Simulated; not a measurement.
The calculation used an electronic-structure code, DFT PBE, scalar-relativistic, plane waves, PAW. Settings: cutoff 420 eV, Γ-centred meshes spaced at most about 0.3 Å⁻¹, and about 0.25 Å⁻¹ or finer for metals (2π included), Gaussian smearing. No spin polarisation.

These are static total energies at zero pressure.

Compare these two cells of Zn5O2, each relaxed at this level.

A.

```xyz
7
Lattice="3.1395 0.0000 0.0000 -1.5697 2.7188 0.0000 0.0000 0.0000 11.5916" Properties=species:S:1:pos:R:3 pbc="T T T"
Zn    0.0000    1.8126    5.6160
Zn    0.0000    0.0000    2.7945
Zn    1.5697    0.9063    0.0394
Zn    1.5697    0.9063    7.7565
Zn    0.0000    1.8126    9.7496
O     0.0000    0.0000    4.7434
O     1.5697    0.9063    1.9890
```

B.

```xyz
7
Lattice="-3.8116 3.8116 2.7692 3.8116 -3.8116 2.7692 3.8116 3.8116 -2.7692" Properties=species:S:1:pos:R:3 pbc="T T T"
Zn    0.0000    5.2612    0.0000
Zn    0.0000    2.3620    0.0000
Zn    5.2612    0.0000    0.0000
Zn    2.3620    0.0000    0.0000
Zn    0.0000    0.0000    0.0000
O     3.8116    0.0000    1.3846
O     0.0000    3.8116    1.3846
```

Question: Which is lower in energy, and by how much?

Answer: A is lower, by 138 meV/atom. A has space group P3m1 (No. 156), 14.1 Å³/atom and no gap on its mesh; B has space group I4/mmm (No. 139), 23.0 Å³/atom and a gap of 1.07 eV. Counting Zn atoms around O (those within 1.25 times the shortest such distance or 1.15 times the sum of covalent radii), A and B both have O 4. The denser one is the lower, and pressure would at first widen the difference. Both come from invented guesses.

Kohn–Sham gaps at this level usually fall short of measured ones. Cells relaxed within their symmetry can be saddle points.
